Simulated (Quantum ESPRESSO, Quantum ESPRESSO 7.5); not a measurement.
**2H-WSe2, 2 layers, AA' stacking: a series in the field along the normal**

What law, if any, do the results for 2H-WSe2, 2 layers, AA' stacking follow against the field along the normal?

Program: Quantum ESPRESSO 7.5. Level of theory: plane-wave DFT, PBE, PseudoDojo fully relativistic norm-conserving pseudopotentials (geometry by pw.x at PBE-D3(BJ), GBRV ultrasoft). Results are calculated unless marked as measured.

### 1. Starting point

The cell holds 6 atoms: 4 Se and 2 W. Its edges and angles: a = 3.320 Å, b = 3.320 Å, c = 27.681 Å, α = 90.0°, β = 90.0°, γ = 120.0°. It derives from WSe2. Vacuum lies along c.

Structure file:

```cif
data_structure
_symmetry_space_group_name_H-M 'P 1'
_symmetry_Int_Tables_number 1
_cell_length_a 3.3200
_cell_length_b 3.3200
_cell_length_c 27.6807
_cell_angle_alpha 90.000
_cell_angle_beta 90.000
_cell_angle_gamma 120.000
_cell_volume 264.23
loop_
_atom_site_label
_atom_site_type_symbol
_atom_site_fract_x
_atom_site_fract_y
_atom_site_fract_z
_atom_site_occupancy
Se1 Se 0.33333 0.66667 0.30707 1
W2 W 0.00000 0.00000 0.37464 1
Se3 Se 0.33333 0.66667 0.44220 1
Se4 Se 0.00000 0.00000 0.55780 1
W5 W 0.33333 0.66667 0.62536 1
Se6 Se 0.00000 0.00000 0.69293 1
```

Set-up: Cell and atoms are relaxed without a field with a D3(BJ) correction and then held. Sawtooth field with dipole correction, 17 Å of vacuum in the starting cell, Fermi-Dirac smearing of 0.002 Ry; bands along a path at each field. Spin-orbit coupling with fully relativistic files.

Members -0.1, 0.2 and -0.2 took the same steps and show in the table alone.

### 2. Variable-cell relaxation of the reference

What the set-up leaves free in this member is relaxed.

ref.relax.in

```
&control
  prefix = 'ref.relax'
  outdir = './out'
  pseudo_dir = './pseudo'
  nstep = 80
  forc_conv_thr = 0.0004
  calculation = 'vc-relax'
  etot_conv_thr = 1e-06
/
&system
  ibrav = 0
  nat = 6
  ntyp = 2
  ecutwfc = 50
  ecutrho = 250
  vdw_corr = 'grimme-d3'
  dftd3_version = 4
  occupations = 'smearing'
  smearing = 'fd'
  degauss = 0.004
/
&electrons
  conv_thr = 1e-09
  mixing_beta = 0.4
  electron_maxstep = 120
  mixing_mode = 'plain'
/
&ions
/
&cell
  cell_dofree = '2Dxy'
  press_conv_thr = 0.3
/
ATOMIC_SPECIES
  Se  78.9710  se_pbe_v1.uspp.F.UPF
  W   183.8400  w_pbe_v1.2.uspp.F.UPF
CELL_PARAMETERS angstrom
  3.32000000000000 0.00000000000000 0.00000000000000
  -1.66000000000000 2.87520434056434 0.00000000000000
  0.00000000000000 0.00000000000000 27.68069586780981
ATOMIC_POSITIONS crystal
  Se  0.333333333300 0.666666666700 0.307073205117
  W   0.000000000000 0.000000000000 0.374635595018
  Se  0.333333333300 0.666666666700 0.442197984919
  Se  0.000000000000 0.000000000000 0.557802015081
  W   0.333333333300 0.666666666700 0.625364404982
  Se  0.000000000000 0.000000000000 0.692926794883
K_POINTS automatic
  12 12 1 0 0 0
```

Command:

```bash
> OMP_NUM_THREADS=1 mpirun -n 16 pw.x -nk 8 -in ref.relax.in > ref.relax.out
```

What it wrote:

```text
Program PWSCF v.7.5 starts
[citation notice left out]

     Parallel version (MPI & OpenMP), running on      16 processor cores
     Number of MPI processes:                16
     Threads/MPI process:                     1

     MPI processes distributed on     1 nodes
[...]
Current dimensions of program PWSCF are:
     Max number of different atomic species (ntypx) = 10
     Max number of k-points (npk) =  40000
     Max angular momentum in pseudopotentials (lmaxx) =  4
     Message from routine setup:
     using ibrav=0 with symmetry is DISCOURAGED, use correct ibrav instead

     K-points division:     npool     =       8
     R & G space division:  proc/nbgrp/npool/nimage =       2
     Subspace diagonalization in iterative solution of the eigenvalue problem:
     a serial algorithm will be used

     Parallelization info
     --------------------
     sticks:   dense  smooth     PW     G-vecs:    dense   smooth      PW
     Min         336     273     81                59532    42571    7001
     Max         337     274     82                59567    42594    7006
     Sum         673     547    163               119099    85165   14007

     Using Slab Decomposition

     bravais-lattice index     =            0
     lattice parameter (alat)  =       6.2739  a.u.
     unit-cell volume          =    1783.1193 (a.u.)^3
     number of atoms/cell      =            6
     number of atomic types    =            2
     number of electrons       =        52.00
     number of Kohn-Sham states=           31
     kinetic-energy cutoff     =      50.0000  Ry
     charge density cutoff     =     250.0000  Ry
     scf convergence threshold =      1.0E-09
     mixing beta               =       0.4000
     number of iterations used =            8  plain     mixing
     energy convergence thresh.=      1.0E-06
     force convergence thresh. =      4.0E-04
     press convergence thresh. =      3.0E-01
     Exchange-correlation= SLA  PW   PBE  PBE
                           (   1   4   3   4   0   0   0)
     nstep                     =           80

     celldm(1)=   6.273891  celldm(2)=   0.000000  celldm(3)=   0.000000
     celldm(4)=   0.000000  celldm(5)=   0.000000  celldm(6)=   0.000000

     crystal axes: (cart. coord. in units of alat)
               a(1) = (   1.000000   0.000000   0.000000 )
               a(2) = (  -0.500000   0.866025   0.000000 )
               a(3) = (   0.000000   0.000000   8.337559 )

     reciprocal axes: (cart. coord. in units 2 pi/alat)
               b(1) = (  1.000000  0.577350 -0.000000 )
               b(2) = (  0.000000  1.154701  0.000000 )
               b(3) = (  0.000000 -0.000000  0.119939 )

     PseudoPot. # 1 for Se read from file:
     ./pseudo/se_pbe_v1.uspp.F.UPF
     Pseudo is Ultrasoft + core correction, Zval =  6.0
     Generated by new atomic code, or converted to UPF format
     Using radial grid of  877 points,  6 beta functions with:
                l(1) =   0
                l(2) =   0
                l(3) =   1
                l(4) =   1
                l(5) =   2
                l(6) =   2
     Q(r) pseudized with  8 coefficients,  rinner =    1.300   1.300   1.300
                                                       1.300   1.300

     PseudoPot. # 2 for W  read from file:
     ./pseudo/w_pbe_v1.2.uspp.F.UPF
     Pseudo is Ultrasoft + core correction, Zval = 14.0
     Generated by new atomic code, or converted to UPF format
     Using radial grid of  923 points,  8 beta functions with:
                l(1) =   0
                l(2) =   0
                l(3) =   0
                l(4) =   1
                l(5) =   1
                l(6) =   2
                l(7) =   2
                l(8) =   3
     Q(r) pseudized with  6 coefficients,  rinner =    1.350   1.350   1.350
                                                       1.350   1.350   1.350
                                                       1.350

     atomic species   valence    mass     pseudopotential
     Se                6.00    78.97100     Se( 1.00)
     W                14.00   183.84000     W ( 1.00)

     12 Sym. Ops., with inversion, found ( 6 have fractional translation)

   Cartesian axes

     site n.     atom                  positions (alat units)
         1        Se     tau(   1) = (  -0.0000000   0.5773503   2.5602410  )
         2        W      tau(   2) = (   0.0000000   0.0000000   3.1235464  )
         3        Se     tau(   3) = (  -0.0000000   0.5773503   3.6868518  )
         4        Se     tau(   4) = (   0.0000000   0.0000000   4.6507072  )
         5        W      tau(   5) = (  -0.0000000   0.5773503   5.2140126  )
         6        Se     tau(   6) = (   0.0000000   0.0000000   5.7773180  )

     --------------------------------------------
     DFT-D3 Dispersion Correction (3-body terms):
     --------------------------------------------
       Reference C6 values for interpolation:

         atom   Coordination number   C6
         Se         0.000           427.35
         Se         0.990           427.57
         Se         1.981           421.05
         W          0.000          1628.72
         W          1.929          1086.81
         W         10.915           796.19

       Values used:

         atom   Coordination number  R0_AB[au]  C6      C8
         Se         3.683            3.332    421.05  29958.36
         W          8.392            3.766    796.19 128250.55
         Se         3.790            3.332    421.05  29958.36
         Se         3.790            3.332    421.05  29958.36
         W          8.392            3.766    796.19 128250.55
         Se         3.683            3.332    421.05  29958.36

         Molecular C6 ( Ry / a.u.^6 ) =     19173.74

     number of k points=    19  Fermi-Dirac smearing, width (Ry)=  0.0040
                       cart. coord. in units 2pi/alat
        k(    1) = (   0.0000000   0.0000000   0.0000000), wk =   0.0138889
        k(    2) = (   0.0000000   0.0962250   0.0000000), wk =   0.0833333
        k(    3) = (   0.0000000   0.1924501   0.0000000), wk =   0.0833333
        k(    4) = (   0.0000000   0.2886751   0.0000000), wk =   0.0833333
        k(    5) = (   0.0000000   0.3849002   0.0000000), wk =   0.0833333
        k(    6) = (   0.0000000   0.4811252   0.0000000), wk =   0.0833333
        k(    7) = (   0.0000000  -0.5773503   0.0000000), wk =   0.0416667
        k(    8) = (   0.0833333   0.1443376   0.0000000), wk =   0.0833333
        k(    9) = (   0.0833333   0.2405626   0.0000000), wk =   0.1666667
[...]
Self-consistent Calculation

     iteration #  1     ecut=    50.00 Ry     beta= 0.40
     Davidson diagonalization with overlap
     ethr =  1.00E-06,  avg # of iterations = 11.6

     negative rho (up, down):  1.373E-01 0.000E+00

     total cpu time spent up to now is       51.6 secs

     total energy              =    -493.08713826 Ry
     estimated scf accuracy    <       0.00737672 Ry

[...]
iteration # 12     ecut=    50.00 Ry     beta= 0.40
[...]
negative rho (up, down):  1.372E-01 0.000E+00

[...]
End of self-consistent calculation

[...]
the Fermi energy is     3.1492 ev

!    total energy              =    -493.09008321 Ry
     estimated scf accuracy    <          9.9E-10 Ry
     smearing contrib. (-TS)   =      -0.00000013 Ry
     internal energy E=F+TS    =    -493.09008308 Ry

     The total energy is F=E-TS. E is the sum of the following terms:
     one-electron contribution =   -2754.91454136 Ry
     hartree contribution      =    1383.11187572 Ry
     xc contribution           =    -201.28932106 Ry
     ewald contribution        =    1080.16450458 Ry
     DFT-D3 Dispersion         =      -0.16260096 Ry

     convergence has been achieved in  12 iterations

     negative rho (up, down):  1.372E-01 0.000E+00

     Forces acting on atoms (cartesian axes, Ry/au):

     atom    1 type  1   force =     0.00000000    0.00000000    0.04060681
     atom    2 type  2   force =    -0.00000000   -0.00000000    0.00168500
     atom    3 type  1   force =     0.00000000    0.00000000   -0.03823016
     atom    4 type  1   force =     0.00000000   -0.00000000    0.03823016
     atom    5 type  2   force =     0.00000000    0.00000000   -0.00168500
     atom    6 type  1   force =     0.00000000    0.00000000   -0.04060681

     Total force =     0.078909     Total SCF correction =     0.000204

     Computing stress (Cartesian axis) and pressure

     negative rho (up, down):  1.372E-01 0.000E+00
          total   stress  (Ry/bohr**3)                   (kbar)     P=      -23.52
  -0.00007003  -0.00000000  -0.00000000          -10.30       -0.00       -0.00
  -0.00000000  -0.00007003  -0.00000000           -0.00      -10.30       -0.00
   0.00000000   0.00000000  -0.00033959            0.00        0.00      -49.96

     Energy error            =      2.9E-02 Ry
     Gradient error          =      4.1E-02 Ry/Bohr
     Cell gradient error     =      1.0E+01 kbar

     number of scf cycles    =   3
     number of bfgs steps    =   2

     enthalpy           old  =    -493.0607438814 Ry
     enthalpy           new  =    -493.0900832059 Ry

     CASE: enthalpy          _new < enthalpy          _old

     new trust radius        =       0.1192090789 bohr
     new conv_thr            =       0.0000000010 Ry

     new unit-cell volume =   1704.79449 a.u.^3 (   252.62448 Ang^3 )
     density =      4.49317 g/cm^3

CELL_PARAMETERS (angstrom)
   3.246264466   0.000000000   0.000000000
  -1.623132233   2.811347495   0.000000000
   0.000000000   0.000000000  27.680695868

ATOMIC_POSITIONS (crystal)
Se               0.3333333333        0.6666666667        0.3134398102
W               -0.0000000000       -0.0000000000        0.3747361737
Se               0.3333333333        0.6666666667        0.4360757058
Se              -0.0000000000       -0.0000000000        0.5639242942
W                0.3333333333        0.6666666667        0.6252638263
Se              -0.0000000000       -0.0000000000        0.6865601898

[...]
NEW-OLD atomic charge density approx. for the potential
     New effective cutoffs (rho, wfc):  261.18   52.29

     negative rho (up, down):  1.373E-01 0.000E+00

     total cpu time spent up to now is       69.9 secs

     per-process dynamical memory:   119.0 Mb

[...]
!    total energy              =    -493.09846927 Ry
[...]
Total force =     0.008779     Total SCF correction =     0.000070
[...]
number of bfgs steps    =   3
[...]
new trust radius        =       0.0214949229 bohr
[...]
!    total energy              =    -493.09916874 Ry
[...]
Total force =     0.007344     Total SCF correction =     0.000003
[...]
number of bfgs steps    =   4
[...]
new trust radius        =       0.0237384829 bohr
[...]
!    total energy              =    -493.09964601 Ry
[...]
Total force =     0.010010     Total SCF correction =     0.000033
[...]
number of bfgs steps    =   5
[...]
new trust radius        =       0.0261123311 bohr
[...]
!    total energy              =    -493.10205526 Ry
[...]
Total force =     0.020954     Total SCF correction =     0.000046
[...]
number of bfgs steps    =  17
[...]
new trust radius        =       0.1027624105 bohr
[...]
Self-consistent Calculation

     iteration #  1     ecut=    50.00 Ry     beta= 0.40
     Davidson diagonalization with overlap
     ethr =  1.00E-06,  avg # of iterations = 10.2

     negative rho (up, down):  1.411E-01 0.000E+00

     total cpu time spent up to now is      358.6 secs

     total energy              =    -493.10026091 Ry
     estimated scf accuracy    <       0.00488540 Ry

[...]
iteration # 12     ecut=    50.00 Ry     beta= 0.40
[...]
negative rho (up, down):  1.413E-01 0.000E+00

[...]
End of self-consistent calculation

          k = 0.0000 0.0000 0.0000 ( 10611 PWs)   bands (ev):

   -71.6448 -71.6448 -35.8959 -35.8958 -35.7625 -35.7625 -35.7625 -35.7625
   -12.5693 -12.4291 -11.3216 -11.1004  -4.2266  -3.6375  -0.4376   0.0138
     0.0138   0.0233   0.0233   0.7559   1.1517   1.1517   1.1816   1.1816
     1.8304   2.5271   5.3530   5.3530   5.3930   5.3930   5.5159

          k =-0.0000 0.0973 0.0000 ( 10569 PWs)   bands (ev):

   -71.6441 -71.6441 -35.8928 -35.8928 -35.7786 -35.7786 -35.7662 -35.7662
   -12.4634 -12.3236 -11.2653 -11.0498  -4.0927  -3.5037  -0.5763  -0.3076
    -0.2914   0.1147   0.1282   0.3535   0.9699   1.0033   1.1377   1.3170
     1.8298   2.4041   5.1153   5.1426   5.1510   5.2340   5.3387

          k =-0.0000 0.1945 0.0000 ( 10568 PWs)   bands (ev):

   -71.6421 -71.6421 -35.8844 -35.8843 -35.8224 -35.8224 -35.7765 -35.7765
   -12.1595 -12.0213 -11.1037 -10.9056  -3.7198  -3.1361  -1.0861  -1.0486
    -0.9370  -0.3285   0.3907   0.4180   0.5486   0.5868   0.9051   1.2429
     1.7266   1.9814   4.4348   4.7142   4.9253   5.0298   5.1778

          k =-0.0000 0.2918 0.0000 ( 10630 PWs)   bands (ev):

   -71.6395 -71.6395 -35.8818 -35.8818 -35.8728 -35.8728 -35.7906 -35.7905
   -11.7001 -11.5678 -10.8616 -10.6926  -3.2380  -2.7187  -1.9901  -1.8690
    -1.4709  -1.1243   0.0733   0.1211   0.5150   0.7730   0.8192   0.9007
     1.3841   1.4544   4.1754   4.6000   4.7525   4.8890   5.1084

          k =-0.0000 0.3891 0.0000 ( 10654 PWs)   bands (ev):

   -71.6369 -71.6369 -35.9405 -35.9405 -35.8613 -35.8613 -35.8045 -35.8045
   -11.1670 -11.0493 -10.5862 -10.4582  -3.2684  -3.0678  -2.4576  -2.0869
    -2.0133  -1.7624  -0.3204  -0.2687   0.2203   0.5521   1.0617   1.1227
     1.1957   1.2048   4.3896   4.6656   4.7619   4.7624   5.4926

          k =-0.0000 0.4864 0.0000 ( 10658 PWs)   bands (ev):

   -71.6349 -71.6349 -35.9830 -35.9830 -35.8529 -35.8528 -35.8147 -35.8147
   -10.7007 -10.6101 -10.3534 -10.2740  -3.8708  -3.7117  -2.7335  -2.5772
    -2.0641  -1.6928  -0.5755  -0.5214   0.1085   0.3270   1.1371   1.2817
     1.3368   1.4557   4.7632   4.8088   4.8235   5.0576   5.7862

[...]
-10.5395 -10.4593 -10.2589 -10.1927  -3.5452  -3.4184  -2.7189  -2.6886
[key lines of the parts left out:]
total energy              =    -493.10231831 Ry
the Fermi energy is     3.1409 ev
convergence has been achieved in  11 iterations
```

It took 7.8 min on 16 MPI ranks of Arm Neoverse V1, shared host; peak memory 2.7 GiB; 2.1 h of CPU time.

Relaxation path (22 of 24):

| step | energy less that of the first step (eV) | largest force (eV/Å) | volume (Å³) |
| --- | --- | --- | --- |
| 1 | 0.0000 | 2.6179 | 264.23 |
| 2 | -0.5869 | 1.9408 | 259.93 |
| 3 | -0.9861 | 1.0440 | 255.81 |
| 4 | -1.1002 | 0.1388 | 252.62 |
| 5 | -1.1097 | 0.1194 | 253.94 |
| 6 | -1.1162 | 0.1585 | 255.40 |
| 8 | -1.1243 | 0.0548 | 258.48 |
| 9 | -1.1246 | 0.0420 | 258.54 |
| 10 | -1.1249 | 0.0580 | 258.55 |
| 11 | -1.1255 | 0.0755 | 258.55 |
| 12 | -1.1263 | 0.0954 | 258.54 |
| 13 | -1.1277 | 0.1185 | 258.54 |
| 14 | -1.1297 | 0.1458 | 258.53 |
| 15 | -1.1326 | 0.1783 | 258.53 |
| 16 | -1.1368 | 0.2156 | 258.52 |
| 17 | -1.1426 | 0.2538 | 258.52 |
| 19 | -1.1525 | 0.2494 | 258.57 |
| 20 | -1.1557 | 0.1786 | 258.61 |
| 21 | -1.1580 | 0.1031 | 258.63 |
| 22 | -1.1592 | 0.0019 | 258.66 |
| 23 | -1.1592 | 0.0004 | 258.65 |
| 24 | -1.1568 | 0.0004 | 258.65 |

| cell as run | before | after | change |
| --- | --- | --- | --- |
| a (Å) | 3.320 | 3.285 | -1.1 % |
| b (Å) | 3.320 | 3.285 | -1.1 % |

The atoms that moved most (Å, along periodic axes as changes of fractional coordinates times the final cell, across vacuum about the mean position):

| atom | dx | dy | dz | length |
| --- | --- | --- | --- | --- |
| Se6 | 0.000 | 0.000 | -0.428 | 0.428 |
| Se1 | 0.000 | 0.000 | 0.428 | 0.428 |
| W2 | 0.000 | 0.000 | 0.243 | 0.243 |
| W5 | 0.000 | 0.000 | -0.243 | 0.243 |
| Se3 | 0.000 | 0.000 | 0.059 | 0.059 |
| Se4 | 0.000 | 0.000 | -0.059 | 0.059 |

The relaxed structure:

```cif
data_structure
_symmetry_space_group_name_H-M 'P 1'
_symmetry_Int_Tables_number 1
_cell_length_a 3.2848
_cell_length_b 3.2848
_cell_length_c 27.6807
_cell_angle_alpha 90.000
_cell_angle_beta 90.000
_cell_angle_gamma 120.000
_cell_volume 258.65
loop_
_atom_site_label
_atom_site_type_symbol
_atom_site_fract_x
_atom_site_fract_y
_atom_site_fract_z
_atom_site_occupancy
Se1 Se 0.33333 0.66667 0.32252 1
W2 W 0.00000 0.00000 0.38342 1
Se3 Se 0.33333 0.66667 0.44431 1
Se4 Se 0.00000 0.00000 0.55569 1
W5 W 0.33333 0.66667 0.61658 1
Se6 Se 0.00000 0.00000 0.67748 1
```

 The last row is no step: it is a fresh SCF in the final cell with a new plane-wave basis, +2 meV from the row before.

This step gave:

- free energy: -6709.0031 eV
- Fermi energy: 3.132 eV

(Continued in part 2 of 4.)

[Logs are printed without paths, hosts, clocks, repeated set-up lines and the standing remarks that a program may print on its own settings, such as how far it seeks lower states.]

[Hosts, paths, dates, database ids (printed as entryN), source tags and the programs' standing remarks are cut or masked in the printed files.]

[Maps of the electrostatic potential energy from the unnamed code leave out the sawtooth potential of an applied field or a dipole correction, so their vacuum need not be flat; planar profiles and work functions include it.]
